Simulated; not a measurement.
Level of theory: DFT PBE, scalar-relativistic, plane waves, PAW. All cells share a 420 eV cutoff and Γ-centred k meshes spaced at most about 0.3 Å⁻¹ (about 0.25 or finer for metals, 2π included). No spin polarisation.

Temperature and zero-point effects are left out.

Two forms of Sn2TeO3 were relaxed alike.

A.

```cif
data_structure
_symmetry_space_group_name_H-M 'P4/mmm'
_symmetry_Int_Tables_number 123
_cell_length_a 3.0034
_cell_length_b 3.0034
_cell_length_c 13.0711
_cell_angle_alpha 90.000
_cell_angle_beta 90.000
_cell_angle_gamma 90.000
_cell_volume 117.91
loop_
_atom_site_label
_atom_site_type_symbol
_atom_site_symmetry_multiplicity
_atom_site_Wyckoff_symbol
_atom_site_fract_x
_atom_site_fract_y
_atom_site_fract_z
_atom_site_occupancy
Sn1 Sn 2 g 0.00000 0.00000 0.36855 1
Te1 Te 1 a 0.00000 0.00000 0.00000 1
O1 O 2 h 0.50000 0.50000 0.29646 1
O2 O 1 d 0.50000 0.50000 0.50000 1
```

B.

```cif
data_structure
_symmetry_space_group_name_H-M 'P6mm'
_symmetry_Int_Tables_number 183
_cell_length_a 6.3017
_cell_length_b 6.3017
_cell_length_c 3.1447
_cell_angle_alpha 90.000
_cell_angle_beta 90.000
_cell_angle_gamma 120.000
_cell_volume 108.15
loop_
_atom_site_label
_atom_site_type_symbol
_atom_site_symmetry_multiplicity
_atom_site_Wyckoff_symbol
_atom_site_fract_x
_atom_site_fract_y
_atom_site_fract_z
_atom_site_occupancy
Sn1 Sn 2 b 0.66667 0.33333 0.42835 1
Te1 Te 1 a 0.00000 0.00000 0.07769 1
O1 O 3 c 0.00000 0.50000 0.07854 1
```

Question: Which would you expect to be lower, and how large is the difference?

Answer: B is lower, by 180 meV/atom. A has space group P4/mmm (No. 123), 19.7 Å³/atom and no gap on its mesh; B has space group P6mm (No. 183), 18.0 Å³/atom and no gap. Counting O or Te atoms around Sn (for each partner element, those within 1.25 times its shortest distance or 1.15 times the sum of covalent radii, where it is the nearest in units of that sum or under 1.3; a plus sign parts groups by distance over the sum of covalent radii), A has Sn 4+4 and B has Sn 3. A holds Te–Te nets (shortest 3.00 Å); in B the shortest Te–Te distance is 3.14 Å, near bonding range too. In A, Sn has 4 O at 2.32 Å and 4 O at 2.73 Å; around Te lie 4 Te at 3.00 Å; O on a site of symmetry 4mm is surrounded by 4 Sn at 2.32 Å, 1 O at 2.66 Å and 4 O at 3.00 Å; 1 more site not described. In B, Sn has 3 O at 2.13 Å; Te has 2 Te at 3.14 Å and 6 O at 3.15 Å; O is surrounded by 2 Sn at 2.13 Å, 2 Sn at 2.74 Å, 6 O at 3.14–3.15 Å and 2 Te at 3.15 Å. Both come from invented guesses. The lowest form computed isn't among them: it has space group P-4m2 (No. 115), 18.2 Å³/atom and lies 157 meV/atom below the best shown.

No dispersion correction is applied, so the spacing and binding between layers, chains or molecules are poorly described (P4/mmm), and this can change margins and order among such cells. Spin–orbit coupling, which can matter for Te, is left out. Cells relaxed within their symmetry can be saddle points. Some candidate types were left out of the draw beforehand, so a known form may be missing.
